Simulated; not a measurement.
Computed with DFT PBE, scalar-relativistic, plane waves, PAW. Settings: cutoff 420 eV, Γ-centred meshes spaced at most about 0.3 Å⁻¹, and about 0.25 Å⁻¹ or finer for metals (2π included), Gaussian smearing. No spin polarisation.

These are static total energies at zero pressure.

Question: Order these relaxed structures of NaTa3O3 by energy, lowest first, with the energy over the lowest of them.
A.

```xyz
7
Lattice="4.3636 0.0000 0.0000 0.0000 4.3636 0.0000 0.0000 0.0000 4.3636" Properties=species:S:1:pos:R:3 pbc="T T T"
Na    2.1818    2.1818    2.1818
Ta    0.0000    2.1818    0.0000
Ta    0.0000    0.0000    2.1818
Ta    2.1818    0.0000    0.0000
O     2.1818    0.0000    2.1818
O     2.1818    2.1818    0.0000
O     0.0000    2.1818    2.1818
```

B.

```xyz
7
Lattice="-2.1903 2.1903 4.4564 2.1903 -2.1903 4.4564 2.1903 2.1903 -4.4564" Properties=species:S:1:pos:R:3 pbc="T T T"
Na    0.0000    0.0000    8.7758
Ta    0.0000    0.0000    4.8261
Ta    2.1903    0.0000    2.1232
Ta    0.0000    2.1903    2.1232
O     0.0000    2.1903    4.2966
O     2.1903    0.0000    4.2966
O     0.0000    0.0000    2.5248
```

C.

```xyz
7
Lattice="2.9263 0.0000 0.0000 -1.4632 2.5343 0.0000 0.0000 0.0000 11.8479" Properties=species:S:1:pos:R:3 pbc="T T T"
Na    0.0000    0.0000   11.7887
Ta    1.4632    0.8448    5.4408
Ta    0.0000    0.0000    8.7065
Ta    0.0000    0.0000    2.9236
O     0.0000    1.6895    7.3580
O     0.0000    1.6895   10.0303
O     1.4632    0.8448    1.5464
```

Answer: C (0 meV/atom), A (138 meV/atom), B (250 meV/atom). Forms: C P3m1; A Pm-3m; B I4mm. Counting O atoms around Na and Ta (those within 1.25 times the shortest such distance or 1.15 times the sum of covalent radii; a plus sign parts nearer from farther groups; a slash parts the counts of unlike sites): C has Na 6, Ta 3/6; A has Na 6, Ta 4; B has Na 4+1, Ta 4/5. All come from invented guesses.

These runs have no spin–orbit coupling, which can matter for Ta. Cells relaxed within their symmetry can be saddle points. Some types were kept out of the candidates beforehand, so the set may lack a known form.
